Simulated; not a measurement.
All numbers below come from DFT PBE, scalar-relativistic, plane waves, PAW. All cells share a 420 eV cutoff and Γ-centred k meshes spaced about 0.3 Å⁻¹ or finer (0.25 for metals, 2π included). These runs have no spin polarisation.

All energies are static (0 K, no zero-point motion).

Two relaxed structures of In2WSe3:

A.

```cif
data_structure
_symmetry_space_group_name_H-M 'Pm'
_symmetry_Int_Tables_number 6
_cell_length_a 6.5120
_cell_length_b 3.5820
_cell_length_c 6.8900
_cell_angle_alpha 90.000
_cell_angle_beta 95.728
_cell_angle_gamma 90.000
_cell_volume 159.91
loop_
_atom_site_label
_atom_site_type_symbol
_atom_site_symmetry_multiplicity
_atom_site_Wyckoff_symbol
_atom_site_fract_x
_atom_site_fract_y
_atom_site_fract_z
_atom_site_occupancy
In1 In 1 b 0.69510 0.50000 0.51861 1
In2 In 1 a 0.78839 0.00000 0.05710 1
W1 W 1 b 0.45722 0.50000 0.14826 1
Se1 Se 1 b 0.39624 0.50000 0.81219 1
Se2 Se 1 a 0.22525 0.00000 0.25563 1
Se3 Se 1 a 0.93781 0.00000 0.70821 1
```

B.

```cif
data_structure
_symmetry_space_group_name_H-M 'P-6m2'
_symmetry_Int_Tables_number 187
_cell_length_a 3.4805
_cell_length_b 3.4805
_cell_length_c 15.4713
_cell_angle_alpha 90.000
_cell_angle_beta 90.000
_cell_angle_gamma 120.000
_cell_volume 162.31
loop_
_atom_site_label
_atom_site_type_symbol
_atom_site_symmetry_multiplicity
_atom_site_Wyckoff_symbol
_atom_site_fract_x
_atom_site_fract_y
_atom_site_fract_z
_atom_site_occupancy
In1 In 2 i 0.66667 0.33333 0.63365 1
W1 W 1 a 0.00000 0.00000 0.00000 1
Se1 Se 2 h 0.33333 0.66667 0.89512 1
Se2 Se 1 b 0.00000 0.00000 0.50000 1
```

Problem. Which is lower in energy, and by how much?

Solution. B is lower, by 157 meV/atom. A has space group Pm (No. 6), 26.7 Å³/atom and a gap of 0.21 eV on its mesh; B has space group P-6m2 (No. 187), 27.1 Å³/atom and no gap. Counting Se atoms around In and W (those within 1.25 times the shortest such distance or 1.15 times the sum of covalent radii; a plus sign parts nearer from farther groups; a slash parts the counts of unlike sites), A has In 1+1/2+1, W 3 and B has In 3, W 6. In A, In on its first site has 2 Se at 2.65 Å, 1 W at 2.85 Å and 1 Se at 2.94 Å; around W lie 1 Se at 2.31 Å, 2 Se at 2.50 Å and 3 In at 2.85–2.92 Å; Se on its first site is surrounded by 1 W at 2.31 Å and 1 In at 2.94 Å; 3 more sites not described. In B, In is surrounded by 3 Se at 2.88 Å; around W lie 6 Se at 2.58 Å; Se on a site of symmetry 3m is surrounded by 3 W at 2.58 Å; 1 more site not described. Both come from trial cells of a structure search.

No dispersion correction is applied, so the spacing and binding between layers, chains or molecules are poorly described (P-6m2), and this can change margins and order among such cells. These runs have no spin–orbit coupling, which can matter for W. Kohn–Sham gaps at this level usually fall short of measured ones. Small gaps are read on the mesh alone, and bands can cross between its points. With atoms moved at random, B ended within 5 meV/atom of its own energy, in a cell of lower symmetry. Other cells relaxed within their symmetry can be saddle points.

Wall time of the runs, where recorded: PBE cell relaxation (2 runs, 6 atoms), 6 to 8.9 min each on one thread; PBE phonon run, 9.3 min on 3 threads. They ran on Intel Xeon at 2.7 GHz. Launch command of the longest: `dft run input.yaml --threads 3 --pin off --max-ram 7680MiB --backend cpu --events-out ev --progress --plain --runs-dir out`. The times give a sense of scale, and aren't a controlled comparison. The hosts were shared, so the times are rough. The program was a development build.
